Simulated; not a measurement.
CsI in the CsCl-type structure, relaxed with r2SCAN. The symmetry is Pm-3m (No. 221, cubic); conventional cell a = 4.608 Å, 48.93 Å³ an atom. Cs has 8 I at 3.99 Å; I has 8 Cs at 3.99 Å.

The axes x, y and z are those of this cell:
```
Cs I
1.0
     4.60814    0.00000    0.00000
     0.00000    4.60814    0.00000
     0.00000    0.00000    4.60814
Cs I
1 1
Direct
  0.00000 0.00000 0.00000
  0.50000 0.50000 0.50000
```

Unstrained: The PBE gap is indirect, 3.802 eV (M to Γ), below the direct gap of 3.891 eV at Γ. With r2SCAN the valence top lies at M and the conduction bottom at Γ, 4.517 eV higher; the smallest vertical gap, at Γ, is 4.607 eV. HSE06 gives an indirect gap of 4.794 eV, from M to Γ; the least direct gap is 4.891 eV at Γ. Meshes: PBE 6×6×6, r2SCAN 6×6×6, HSE06 4×4×4. Strains are changes of length per length. After each strain the atoms were relaxed again with r2SCAN within the symmetry that the strain leaves, so tilts or polar shifts that break it weren't tested; points keep the names that they have in the unstrained zone. Calculated for a static, non-magnetic cell.

**Question.** Estimate what uniaxial +5.78 % along x, other directions held does to the gap.

**Answer.** PBE: the gap goes from 3.802 to 3.508 eV (-0.294 eV). r2SCAN: the gap goes from 4.517 to 4.170 eV (-0.347 eV). HSE06: the gap goes from 4.794 to 4.477 eV (-0.317 eV). The r2SCAN energy rises by 11.0 meV an atom.

**Question.** One strain changed the r2SCAN stress by xx -0.53, yy -0.53, zz -0.53, xy -0.12, xz -0.12, yz -0.12 GPa (compression positive) and the gap by -0.162 eV (PBE), -0.189 eV (r2SCAN), -0.177 eV (HSE06). Which kind of strain was it, and roughly how large?

**Answer.** Uniaxial +5.69 % along [111], other directions held. The pattern of the stress gives the kind; the size needs the stiffness, so it is an estimate.

**Question.** Apply uniaxial -3.87 % along z, other directions held. How far does the gap move, against the unstrained cell?

**Answer.** PBE: the gap goes from 3.802 to 3.772 eV (-0.030 eV). r2SCAN: the gap goes from 4.517 to 4.419 eV (-0.098 eV). HSE06: the gap goes from 4.794 to 4.763 eV (-0.031 eV). The r2SCAN energy rises by 6.2 meV an atom.

Spin-orbit coupling is left out, which matters wherever the heavy atoms make up the band edges.

The meshes of the hybrids are coarse, so their gaps aren't converged to the digits shown.

Wall times with 2 atoms in the input: PBE single point (3 runs), 1.4 to 1.8 s each on 4 threads; PBE band structure, 2 s on 2 threads; r2SCAN single point (4 runs), 3.3 to 4.5 s each on 2 to 4 threads; PBE relaxation, 4.2 s on 2 threads; r2SCAN relaxation, 9.3 s on 2 threads; HSE06 single point (4 runs), 30 to 35 s each on 2 to 4 threads. They ran on Arm Neoverse V1 (where recorded). Launch command of the longest: `dft run input.yaml --threads 4 --pin off --max-ram 3686MiB --backend cpu --events-out ev --progress --plain --runs-dir out`. Each time covers all that its run computed. Some hosts were shared with other jobs. The program was a development build.
